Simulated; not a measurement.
Below is a relaxed structure of Cd₃Hg₂Se₅. The cell was found from a structure generator's guess, not taken from experiment.

Level of theory: DFT PBE, scalar-relativistic, plane waves, PAW. Cutoff 420 eV, Γ-centred mesh, Gaussian smearing, no spin polarisation.

```cif
data_structure
_symmetry_space_group_name_H-M 'P 1'
_symmetry_Int_Tables_number 1
_cell_length_a 15.8502
_cell_length_b 15.8502
_cell_length_c 15.8502
_cell_angle_alpha 164.038
_cell_angle_beta 164.038
_cell_angle_gamma 22.647
_cell_volume 301.07
loop_
_atom_site_label
_atom_site_type_symbol
_atom_site_fract_x
_atom_site_fract_y
_atom_site_fract_z
_atom_site_occupancy
Cd1 Cd 0.09906 0.09906 0.00000 1
Cd2 Cd 0.50000 0.50000 0.00000 1
Cd3 Cd 0.90094 0.90094 0.00000 1
Hg1 Hg 0.69931 0.69931 0.00000 1
Hg2 Hg 0.30069 0.30069 0.00000 1
Se1 Se 0.14852 0.64852 0.50000 1
Se2 Se 0.54953 0.04953 0.50000 1
Se3 Se 0.95047 0.45047 0.50000 1
Se4 Se 0.35148 0.85148 0.50000 1
Se5 Se 0.75000 0.25000 0.50000 1
```

The zero of energy is the elements' standard structures at the same level; no fitted shifts are applied. The references include crystalline Hg.

Task: What space group does it have?

Result: I-4m2 (No. 119), with Cd and Hg ordered on zinc blende sites. Conventional cell: a = 4.401 Å, c = 31.083 Å. Cd on a site of symmetry 2mm is surrounded by 4 Se at 2.68–2.69 Å; around Cd on a site of symmetry -4m2 lie 4 Se at 2.69 Å; around Hg lie 4 Se at 2.71 Å; Se on a site of symmetry 2mm has 2 Cd at 2.68 Å and 2 Hg at 2.71 Å; 2 more sites not described.

Task: How far does it lie from the elements in energy?

Result: −0.47 eV/atom. Whether it is stable depends on the other phases of the system, which aren't compared here.

Task: Is it a metal?

Result: There is no gap on the 12×12×12 mesh, but valence and conduction bands meet within 0.015 eV, so at this level it has a zero gap rather than a metal's Fermi surface.

The last run used a 12×12×12 mesh for its 10-atom cell and Gaussian smearing of 0.10 eV. These runs have no spin–orbit coupling, which can matter for Hg. The reference form of Se is held partly by dispersion forces, which this level lacks. A structure relaxed within its symmetry needn't be a true minimum.

Wall times with 10 atoms in the input, where recorded: PBE single point, 15 s; PBE cell relaxation, 2.7 min. They ran on 4 threads of Intel Xeon 6975P-C (Granite Rapids). Launch command: `dft run input.yaml --threads 4 --pin off --max-ram 8192MiB --backend cpu --events-out ev --progress --plain --runs-dir out`. Each time covers all that its run computed. The hosts were shared with other jobs. The program was a development build.
